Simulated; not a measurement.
Input and output of a single-point calculation on Cd2TeO, ordered on the zincblende lattice (R3m) with 4 atoms a cell (r2SCAN). Cell and atoms come from a relaxation with r2SCAN.

input.yaml:
```yaml
crystal:
  lattice:
    - [2.0067969927, 1.1586247839, 6.9865970086]
    - [-2.0067969927, 1.1586247839, 6.9865970086]
    - [0.0, -2.3172495679, 6.9865970086]
  atoms:
    - { symbol: O, position: [-0.0011213644, -0.0011213644, -0.0011213644] }
    - { symbol: Te, position: [0.5065428941, 0.5065428941, 0.5065428941] }
    - { symbol: Cd, position: [0.6429830462, 0.6429830462, 0.6429830462] }
    - { symbol: Cd, position: [0.1015954242, 0.1015954242, 0.1015954242] }
kpoints:
  mp_grid: { grid: [8, 8, 8] }
  band_path:
    path:
      - [0.0, 0.0, 0.0]
      - [-0.5, -0.5, -0.5]
      - [-0.5, -0.1850009096, -0.8149990904]
      - [-0.1850009096, 0.1850009096, -0.5]
      - [0.0, 0.0, -0.5]
      - [0.0, 0.3425004548, -0.3425004548]
      - [-0.3425004548, 0.0, -0.6574995452]
      - [-0.5, 0.0, -0.5]
      - [0.0, 0.1027501364, -0.1027501364]
    npoints: 1
hamiltonian:
  xc: r2scan
scf:
  occupations: { method: fermi_dirac, width: 0.02 }
  n_extra_bands: 5
output:
  forces: true
  stress: true
  eigenvalues: true
```

Run as `dft run input.yaml --threads 2 --pin off --max-ram 2211MiB --backend cpu --events-out ev --progress --plain --runs-dir out`. It took 33 s on 2 threads of Arm Neoverse V1 (shared host); peak host memory 0.6 GiB.

Output, abridged:
```
scf.n_extra_bands = 5 over 31 filled bands (N_el = 62.0): the run solves 36 bands
Functional definition: r2SCAN
Crystal: 4 atoms, lattice volume = 97.468 Å³
Basis set: ecut = 500 eV, 2497 PW (Γ), FFT grids on a1−a3, a2−a3, a3
Symmetry: 6 space group operations
Space group: R3m (ITA 160)
k-points: 65 of 512 (time reversal used)
preconditioner: auto → LDOS  [metal: Δε(μ)=0.011 eV  σ=0.020 eV  ℏωp=22.6 eV  β→1.0]
NSCF: frozen V_eff on 9 k-points
Free energy (F): -24099.578638 eV
Internal energy: -24099.575928 eV  (E = F + TS)
E sigma→0 (E₀):  -24099.577283 eV
Entropy (-TS):   -0.002710 eV (-0.678 meV/atom)
Fermi energy:    9.172375 eV
--- Forces (eV/Å), atoms counted from 1 ---
  atom   1  O       0.00000      0.00000    -0.00463
  atom   2  Te      0.00000      0.00000    -0.00214
  atom   3  Cd      0.00000      0.00000    -0.01931
  atom   4  Cd      0.00000      0.00000      0.02614
--- Stress (GPa, compression-positive) ---
        0.052330       0.000000       0.000000
        0.000000       0.052330       0.000000
        0.000000       0.000000      -0.092275
  P = ⅓ Tr σ = 0.0041 GPa (0.041 kbar)
```

Levels at the listed points, from bands.tsv (eV from the Fermi energy, bands near the gap, counted from 0):
```tsv
# k_distance	band_26	band_27	band_28	band_29	band_30	band_31	band_32	band_33	band_34
# fermi_ev = 9.172375
# [0, 0, 0] at k_distance = 0.000000
# [-0.5, -0.5, -0.5] at k_distance = 0.449660
# [-0.5, -0.1850009096, -0.8149990904] at k_distance = 1.435907
# [-0.1850009096, 0.1850009096, -0.5] at k_distance = 1.751739
# [0, 0, -0.5] at k_distance = 2.330968
# [0, 0.3425004548, -0.3425004548] at k_distance = 2.888255
# [-0.3425004548, 0, -0.6574995452] at k_distance = 3.192122
# [-0.5, 0, -0.5] at k_distance = 3.685245
# [0, 0.1027501364, -0.1027501364] at k_distance = 4.397033
# levels_relative_to = fermi_ev
0.000	-2.674	-2.674	-2.151	-1.515	0.232	0.232	4.125	5.933	6.534
0.450	-3.891	-2.653	-2.653	0.196	0.196	0.301	2.336	4.838	6.637
1.436	-4.718	-3.954	-3.238	-2.890	-2.180	2.222	2.904	3.529	5.135
1.752	-4.718	-3.954	-3.238	-2.890	-2.180	2.222	2.904	3.529	5.135
2.331	-4.547	-3.520	-3.343	-3.032	-1.054	1.948	2.916	3.354	4.615
2.888	-4.697	-4.009	-3.235	-2.916	-2.202	2.288	2.901	3.494	5.353
3.192	-4.697	-4.009	-3.235	-2.916	-2.202	2.288	2.901	3.494	5.353
3.685	-4.923	-3.419	-3.323	-1.990	-0.957	1.024	2.700	3.447	4.513
4.397	-3.515	-2.893	-2.141	-1.582	-0.363	-0.262	4.665	5.300	5.886
```
In order the rows are Γ, T, H₂, H₀, L, S₀, S₂, F, Γ–S₀ (0.30).

With r2SCAN the bands overlap by 0.49 eV (counted from 1, band 31 peaks at Γ and band 32 bottoms out at Γ–S₀ (0.30 of the way from Γ)): no gap. The gap is the least over the mesh and the extra points. The mean stress is close to zero (0.00 GPa). The largest force is 0.03 eV/Å.

No spin polarisation. The prototype was imposed, so other structures may be more stable.

The runs are scalar-relativistic, without spin-orbit coupling.
